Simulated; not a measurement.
TaC: relaxed-ion elastic tensor

Computed with DFT PBE, scalar-relativistic, plane waves, PAW. Plane waves to 420 eV; Γ-centred k mesh 18×18×10; Fermi-Dirac smearing of 0.15 eV. No spin polarisation.

The cell, relaxed at this level:
```
CELL_PARAMETERS angstrom
3.10614 0.00000 0.00000
-1.55307 2.69000 0.00000
0.00000 0.00000 5.36257
ATOMIC_POSITIONS crystal
Ta 0.33333 0.66667 0.25000
Ta 0.66667 0.33333 0.75000
C 0.00000 0.00000 0.50000
C 0.00000 0.00000 0.00000
```

The cell was found from a structure generator's guess, not taken from experiment. In a metal, frequencies and elastic constants depend on the k mesh and the smearing, soft modes and shear constants most. Spin–orbit coupling is left out, which matters for heavy elements.

**Question.** Give the relaxed-ion elastic constants (GPa, Voigt order xx yy zz yz xz xy, on the Cartesian axes of the cell above).

**Answer.**
C11 = 592.0, C12 = 186.5, C13 = 175.0, C22 = 592.0, C23 = 175.0, C33 = 605.3, C44 = 90.0, C55 = 90.0, C66 = 202.8 GPa; the others vanish.

**Question.** Is the crystal stable against homogeneous strain?

**Answer.** Yes: the least eigenvalue of the tensor is 90.0 GPa.

**Question.** And the moduli of a polycrystal (Hill averages)?

**Answer.** B = 318 GPa, G = 148 GPa, E = 385 GPa, ν = 0.30.

Time and hardware: a run of the PBE elastic-constant calculation behind this (4 atoms in its input) took 3.6 min (wall time) on one thread of AMD EPYC 9R45 (Zen 5), with a peak memory of 0.99 GiB. The command was `dft run input.yaml --threads 1 --pin off --max-ram 2560MiB --backend cpu --events-out ev --progress --plain --runs-dir out`. The host was shared, and the program was a development build.
